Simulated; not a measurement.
Structure search for Cs4ErTe

Method: DFT PBE, scalar-relativistic, plane waves, PAW, and for the lanthanide a 4f-in-core norm-conserving potential. All cells share a 770 eV cutoff and Γ-centred k meshes spaced at most about 0.3 Å⁻¹ (about 0.25 or finer for metals, 2π included). No spin polarisation.

Formation energies are uncorrected and refer to the elements' standard structures at the same level.

Temperature and zero-point effects are left out. Only the structures computed here compete, so a lower one can exist. For metals, differences of a few meV/atom aren't resolved. These runs have no spin–orbit coupling, which can matter for Te. The reference form of Te is held partly by dispersion forces, which this level lacks.

Invented guesses were relaxed alike, and ends that match in structure were merged. ΔE counts from the first row. Coordination counts Cs or Er atoms around Te (for each partner element, those within 1.25 times its shortest distance or 1.15 times the sum of covalent radii, where it is the nearest in units of that sum or under 1.3; a plus sign parts groups by distance over the sum of covalent radii). The ends were matched against large subsets of the Crystallography Open Database and the Materials Project, so a missing match doesn't prove that a structure is unreported.

```tsv
#	reached from	type and space group	atoms	Å³/atom	coordination	ΔE (meV/atom)	gap on mesh (eV)	in databases
1	MnFeSn4 type (I422)	I422 (No. 97)	6	66.9	Te 2+8	0	0.00	no match
2	random cell	P6mm (No. 183)	6	77.7	Te 1+6	70	0.00	no match
3	Mg4SiGe type (R-3m)	R-3m (No. 166)	6	69.5	Te 8	124	0.00	no match
4	random cell	P4/mmm (No. 123)	6	75.6	Te 8	125	0.00	no match
5	ZrTaTe4 type (P-3m1)	P-3m1 (No. 164)	6	78.0	Te 6	137	0.00	no match
```

The lowest: Space group I422 (No. 97), tetragonal, a = 11.484 Å, c = 6.092 Å. Around Cs lie 2 Cs at 4.22 Å, 2 Er at 4.58 Å, 2 Te at 4.58 Å, 4 Cs at 4.77 Å and 1 Cs at 5.20 Å; Er has 2 Te at 3.05 Å and 8 Cs at 4.58 Å; around Te lie 2 Er at 3.05 Å and 8 Cs at 4.58 Å. Its energy over the elements is −0.11 eV/atom. Whether it is stable depends on the other phases of the system, which aren't compared here. An observed structure of this formula, if there is one, may be missing.

```cif
data_structure
_symmetry_space_group_name_H-M 'I422'
_symmetry_Int_Tables_number 97
_cell_length_a 11.4840
_cell_length_b 11.4840
_cell_length_c 6.0917
_cell_angle_alpha 90.000
_cell_angle_beta 90.000
_cell_angle_gamma 90.000
_cell_volume 803.39
loop_
_atom_site_label
_atom_site_type_symbol
_atom_site_symmetry_multiplicity
_atom_site_Wyckoff_symbol
_atom_site_fract_x
_atom_site_fract_y
_atom_site_fract_z
_atom_site_occupancy
Cs1 Cs 8 j 0.16008 0.66008 0.25000 1
Er1 Er 2 b 0.00000 0.00000 0.50000 1
Te1 Te 2 a 0.00000 0.00000 0.00000 1
```

The second: Space group P6mm (No. 183), hexagonal, a = 7.272 Å, c = 10.175 Å. Cs on its first site has 3 Cs at 4.20 Å, 1 Cs at 4.70 Å, 3 Er at 4.87 Å and 1 Cs at 5.48 Å; Cs on its second site is surrounded by 3 Cs at 4.20 Å, 3 Te at 4.24 Å, 1 Cs at 4.70 Å, 3 Er at 4.76 Å and 1 Cs at 5.48 Å; around Er lie 1 Te at 2.84 Å and 12 Cs at 4.76–4.87 Å; Te is surrounded by 1 Er at 2.84 Å and 6 Cs at 4.24 Å. Counting Cs or Er atoms around Te, the first has Te 2+8 and the second has Te 1+6. Cells relaxed within their symmetry can be saddle points. Some types were kept out of the candidates beforehand, so the set may lack a known form.

The lanthanide is trivalent by construction, without f bands, f moments or other valences. The reference runs of the other elements, and any phases without the lanthanide, used 420 eV, which shifts energies against them by under 10 meV/atom. The lanthanide's reference is the lowest of its hcp, dhcp and fcc cells.
